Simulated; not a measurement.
# HgF2: the cell at several levels of theory

An exercise on one series of results from a longer session: the logs are not shown, and one member is left open.

Code: an electronic-structure code. PAW datasets, plane waves, zero pressure. The calculation is spin-unpolarised, and the structure need not be a phase that has been made.

**The structure to begin with**

The sheet's in-plane cell has a = 2.601 Å, b = 2.601 Å (γ = 120.0°), and its outermost atoms lie 2.11 Å apart along the normal. Around Hg lie 6 F at 1.84 Å; around F lie 3 Hg at 1.84 Å.

Structure file:

```
Hg F
1.0
     2.60091    0.00000    0.00000
    -1.30045    2.25245    0.00000
     0.00000    0.00000   18.00000
Hg F
1 2
Direct
  0.00000 0.00000 0.50000
  0.33333 0.66667 0.55871
  0.66667 0.33333 0.44129
```
Two periodic directions, a and b.

The first run:

Contents of input.yaml:

```yaml
crystal:
  lattice:
    - [2.60090892, 0.0, 0.0]
    - [-1.30045446, 2.2524531976, 0.0]
    - [0.0, 0.0, 18.0]
  atoms:
    - { symbol: Hg, position: [0.0, 0.0, 0.5] }
    - { symbol: F, position: [0.3333333333, 0.6666666667, 0.558713789] }
    - { symbol: F, position: [0.6666666667, 0.3333333333, 0.441286211] }
  periodic: [true, true, false]
kpoints:
  mp_grid: { grid: [12, 12, 1] }
hamiltonian:
  xc: pbe
scf:
  occupations: { method: fermi_dirac, width: 0.02 }
relax:
  f_tol: 0.005
  cell: {}
```

Among the steps run: PBE: cell and atoms; Relaxation with r2SCAN; Relaxation with PBEsol; LDA: cell and atoms; Relaxation with HSE06.

One table of the session follows, with a row left open; its other results are not shown here.

| level | a (Å) | area (Å²/atom) |
| --- | --- | --- |
| PBE | 3.689 | 3.929 |
| r2SCAN | 3.642 | 3.828 |
| PBEsol | ? | ? |
| LDA | 3.578 | 3.696 |
| HSE06 | 3.658 | 3.862 |

Estimate the missing values for PBEsol.

As computed: a (Å): 3.624; area (Å²/atom): 3.792. In the column «a (Å)» it lies between LDA (3.578) and r2SCAN (3.642).

From the start to the first minimum the area moved by +101.2 %. The area runs from LDA (least) to PBE (most), a spread of 6.3 %, or 3.1 % in length if all axes shared it alike. The meshes differ: PBE 12×12×1, r2SCAN 12×12×1, PBEsol 12×12×1, LDA 12×12×1, HSE06 6×6×1.

Limits of these values: Warnings in the runs' records: band table not solved further, slab cell height set, xc potential rough in thin density.

Wall times with 3 atoms in the input: PBEsol relaxation, 12 s; LDA relaxation, 13 s; r2SCAN relaxation, 14 s; PBE relaxation, 28 s; HSE06 relaxation, 64 s. They ran on one NVIDIA H100 GPU, with 2 threads of AMD EPYC 7R13 (Zen 3). The times give a sense of scale, and aren't a controlled comparison. The hosts were shared, so the times are rough. The program was a development build.
